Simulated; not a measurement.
Relaxed sheet of LuSeBr:

```yaml
crystal:
  lattice:
    - [3.87011, 0.00000, 0.00000]
    - [-1.93505, 3.35161, 0.00000]
    - [0.00000, 0.00000, 32.00000]
  periodic: [true, true, false]
  atoms:
    - { symbol: Lu, position: [0.00000, 0.00000, 0.50446] }
    - { symbol: Se, position: [0.33333, 0.66667, 0.55209] }
    - { symbol: Br, position: [0.33333, 0.66667, 0.44345] }
```

All numbers below come from DFT PBE+D3(BJ), scalar-relativistic, plane waves, PAW. Plane waves to 420 eV, a k mesh through Γ of 9×9×1 on the computed 3-atom cell and Gaussian smearing (0.02 eV); no spin polarisation. No periodic images along c.

Atoms relax at each strain; gaps are the least on the k mesh and, where one was run, the band path; stress is positive in compression. Unstrained, the thickness is 3.477 Å; its gap was read on the k mesh alone and doesn't compare with the rows, so it is left out.

Under strain along x (y held):

```
strain (%)  ΔE (meV/cell)  σxx (N/m)  σyy (N/m)      gap  thickness (Å)
        -2            8.3       1.06       0.37  2.18 eV          3.495
        +2              ?          ?          ?        ?              ?
        +5           45.5      -2.12      -0.96  2.40 eV          3.436
```

(1) Fill in the missing row.

Spin-orbit coupling is left out, which matters for the bands of heavy elements. The sheet is a generated trial structure of the 1H type, which may not exist.

## Answers

(1) ΔE (meV/cell): 7.9, σxx (N/m): -0.95, σyy (N/m): -0.39, gap: 2.41 eV, thickness (Å): 3.459.

The stresses at ±2 % give C11 = 50 N/m along the strain and C12 = 19 N/m across it. The energy's curvature, (ΔE₊ + ΔE₋)/(ε²·A) with A = 12.97 Å², gives 50 N/m for C11.

Wall-clock times with 3 atoms in the input, where recorded: PBE+D3(BJ) cell relaxation, 14 s; PBE+D3(BJ) relaxation (3 runs), 49 to 94 s each. They ran on 2 threads of Intel Xeon Platinum 8488C (Sapphire Rapids). Launch command: `dft run input.yaml --threads 2 --pin off --max-ram 5632MiB --backend cpu --events-out ev --progress --plain --runs-dir out`. The times give a sense of scale, and aren't a controlled comparison. The hosts were shared, so the times are rough. The program was a development build.
